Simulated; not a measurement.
An input:

```yaml
crystal:
  lattice:
    - [-1.5983087318, 1.5981755843, 1.2051745456]
    - [1.5981755843, -1.5983087318, 1.2051745456]
    - [2.7106102926, 2.7106102926, -1.2054184054]
  atoms:
    - { symbol: Mn, position: [4.93719e-05, 0.9999506281, 0.0], spin: 0.722 }
    - { symbol: Mn, position: [0.7499506281, 0.2500493719, 0.5], spin: -0.722 }
hamiltonian:
  xc: pbe
  pseudopotentials:
    kind: paw
    paw:
      Mn: "pseudopotentials/Mn.paw"
basis:
  ecutwfc: 420
  fft_grid_basis: typed
kpoints:
  mp_grid: { grid: [17, 17, 9], shift: [0, 0, 0] }
magnetization:
  spin_polarized: true
scf:
  occupations: { method: fermi_dirac, width: 0.05 }
  lower_state_search: "off"
output:
  stress: true
  write_density: true
  write_potential: true
  elf: true
  volumetric_format: npy
```

and its output:

```
Engine: dft, x86_64-unknown-linux-gnu
Pseudopotentials: kind: paw
Pseudopotential: Mn, paw, valence charge 15, recommended cutoff 420 eV (normal) 
Functional definition: PBE
  parameter kappa = 0.804
  parameter beta = 0.06672455060314922
  exchange = pbe_x(kappa = kappa, mu = beta*pi^2/3)
  correlation = pbe_c(beta = beta)
Crystal: 2 atoms, lattice volume = 20.884 Å³
Basis set: ecut = 420 eV, 415 PW (Γ)
Bands: 20, of which v1, the nominal top of the filled ones, is band 15 counted from 1 (14 counted from 0)
Symmetry: 2 space group operations
Space group: C2 (ITA 5), of the structure as read, at distance tolerance 2.8e-5 Å
Magnetic group: BNS 15.88 (UNI 95), of the structure as read, at distance tolerance 2.8e-5 Å
k-points: 693 of 2601 (time reversal used)
Non-local potential: Mn, projectors of the file, l = 0: 3, l = 1: 2, l = 2: 3, l = 3: 1
PAW form: soft (Blöchl's): semilocal exchange-correlation on the pseudo side does not see the compensation charge
PAW one-centre angular grid: Mn, 590 points (default); XC on 64 Gauss nodes
Initial density: superposition of atomic densities (chi_scale 0.1, normalization cell)
Starting moments: Σ|m| = 1.444 μB on 2 of 2 sites
Starting magnetic order: antiferromagnet; an inversion exchanges its spin sublattices: spin-degenerate at every k-point
Initial wavefunctions: pseudopotential atomic-orbital guess
Functional: x = pbe(κ = 0.804, μ = 0.2195149727645171), c = pbe(β = 0.06672455060314922)
SCF iter   1: F=—  HF=-7797.894084 eV  |F-HF|=—  |Δ(HF+E_count)|=         —  Δρ=6.61e-2 (↑6.61e-2 ↓6.61e-2)  dr2=2.19e0  dr2_m=8.07e-2  M=-0.000 μB ∫|m|=1.030 μB  β_m=0.30  ethr=3.10e-3  ⟨swp⟩=3.4  Hψ=100594  notcnv=0
SCF iter   2: F=—  HF=-7797.408180 eV  |F-HF|=—  |Δ(HF+E_count)|=   4.86e-1  Δρ=3.08e-2 (↑3.08e-2 ↓3.08e-2)  dr2=4.46e-1  dr2_m=3.19e-2  M=-0.000 μB ∫|m|=1.052 μB  β_m=0.30  ethr=3.10e-3  ⟨swp⟩=3.3  Hψ=55892  notcnv=0
SCF iter   3: F=—  HF=-7797.285791 eV  |F-HF|=—  |Δ(HF+E_count)|=   1.22e-1  Δρ=1.13e-2 (↑1.13e-2 ↓1.12e-2)  dr2=1.84e-2  dr2_m=1.13e-2  M=-0.000 μB ∫|m|=1.076 μB  β_m=0.30  ethr=1.49e-3  ⟨swp⟩=2.0  Hψ=43431  notcnv=0
SCF iter   4: F=—  HF=-7797.289585 eV  |F-HF|=—  |Δ(HF+E_count)|=   3.79e-3  Δρ=6.92e-3 (↑6.28e-3 ↓6.92e-3)  dr2=6.09e-4  dr2_m=8.01e-3  M=0.000 μB ∫|m|=1.062 μB  β_m=0.30  ethr=6.12e-5  ⟨swp⟩=3.0  Hψ=66021  notcnv=0
SCF iter   5: F=—  HF=-7797.293877 eV  |F-HF|=—  |Δ(HF+E_count)|=   4.29e-3  Δρ=8.16e-3 (↑8.16e-3 ↓3.41e-3)  dr2=9.78e-3  dr2_m=5.58e-3  M=-0.001 μB ∫|m|=1.050 μB  β_m=0.30  ethr=2.03e-6  ⟨swp⟩=2.0  Hψ=50622  notcnv=0
SCF iter   6: F=—  HF=-7797.295096 eV  |F-HF|=—  |Δ(HF+E_count)|=   1.22e-3  Δρ=5.19e-3 (↑4.23e-3 ↓5.19e-3)  dr2=8.55e-4  dr2_m=4.02e-3  M=-0.000 μB ∫|m|=1.038 μB  β_m=0.30  ethr=2.03e-6  ⟨swp⟩=1.9  Hψ=37999  notcnv=0
SCF iter   7: F=—  HF=-7797.296784 eV  |F-HF|=—  |Δ(HF+E_count)|=   1.69e-3  Δρ=4.02e-3 (↑4.00e-3 ↓4.02e-3)  dr2=1.51e-4  dr2_m=3.03e-3  M=-0.000 μB ∫|m|=1.026 μB  β_m=0.30  ethr=2.03e-6  ⟨swp⟩=2.4  Hψ=46478  notcnv=0
SCF iter   8: F=—  HF=-7797.297442 eV  |F-HF|=—  |Δ(HF+E_count)|=   6.58e-4  Δρ=3.51e-3 (↑3.51e-3 ↓3.46e-3)  dr2=2.48e-6  dr2_m=2.32e-3  M=-0.000 μB ∫|m|=1.015 μB  β_m=0.30  ethr=5.02e-7  ⟨swp⟩=2.0  Hψ=46992  notcnv=0
SCF iter   9: F=—  HF=-7797.297784 eV  |F-HF|=—  |Δ(HF+E_count)|=   3.42e-4  Δρ=3.10e-3 (↑3.09e-3 ↓3.10e-3)  dr2=9.69e-6  dr2_m=1.83e-3  M=-0.000 μB ∫|m|=1.005 μB  β_m=0.30  ethr=8.28e-9  ⟨swp⟩=2.6  Hψ=51748  notcnv=0
SCF iter  10: F=—  HF=-7797.298072 eV  |F-HF|=—  |Δ(HF+E_count)|=   2.87e-4  Δρ=2.77e-3 (↑2.77e-3 ↓2.77e-3)  dr2=7.83e-7  dr2_m=1.47e-3  M=-0.000 μB ∫|m|=0.995 μB  β_m=0.30  ethr=8.28e-9  ⟨swp⟩=2.5  Hψ=51367  notcnv=0
SCF iter  11: F=—  HF=-7797.298262 eV  |F-HF|=—  |Δ(HF+E_count)|=   1.91e-4  Δρ=2.51e-3 (↑2.51e-3 ↓2.51e-3)  dr2=8.09e-8  dr2_m=1.21e-3  M=-0.000 μB ∫|m|=0.986 μB  β_m=0.30  ethr=3.33e-10  ⟨swp⟩=7.7  Hψ=222979  notcnv=0
Mixer restart at iter 11: flushing history
spin-set hold released at iteration 11 (site moments contracting): the magnetisation degrees of freedom join the quasi-Newton model from the next iteration; the mixer history was flushed
SCF iter  12: F=—  HF=-7797.298407 eV  |F-HF|=—  |Δ(HF+E_count)|=   1.44e-4  Δρ=2.31e-3 (↑2.31e-3 ↓2.30e-3)  dr2=1.71e-7  dr2_m=1.02e-3  M=-0.000 μB ∫|m|=0.977 μB  β_m=0.21  ethr=2.70e-10  ⟨swp⟩=11.1  Hψ=248478  notcnv=0
SCF iter  13: F=—  HF=-7797.298771 eV  |F-HF|=—  |Δ(HF+E_count)|=   3.65e-4  Δρ=1.99e-3 (↑1.59e-3 ↓1.99e-3)  dr2=4.46e-5  dr2_m=6.14e-4  M=-0.000 μB ∫|m|=0.944 μB  β_m=0.40  ethr=2.70e-10  ⟨swp⟩=3.9  Hψ=76945  notcnv=0
SCF iter  14: F=—  HF=-7797.299963 eV  |F-HF|=—  |Δ(HF+E_count)|=   1.19e-3  Δρ=6.17e-3 (↑6.17e-3 ↓3.57e-3)  dr2=2.50e-2  dr2_m=3.47e-4  M=-0.002 μB ∫|m|=0.897 μB  β_m=0.16  ethr=2.70e-10  ⟨swp⟩=4.4  Hψ=85212  notcnv=0  recentre
Error: SIGTERM received: cancelled by the caller after 14 completed SCF iterations
```

The run was cut off at its time limit.

Run time: the PBE equation of state behind this (2 atoms in its input) was stopped at its time limit after 2.3 min of wall time on one thread of Intel Xeon Platinum 8259CL (Skylake/Cascade Lake). Launch command: `dft run input.yaml --threads 1 --pin off --max-ram 3584MiB --backend cpu --events-out ev --progress --plain --runs-dir out`. The host was shared with other jobs. The program was a development build.
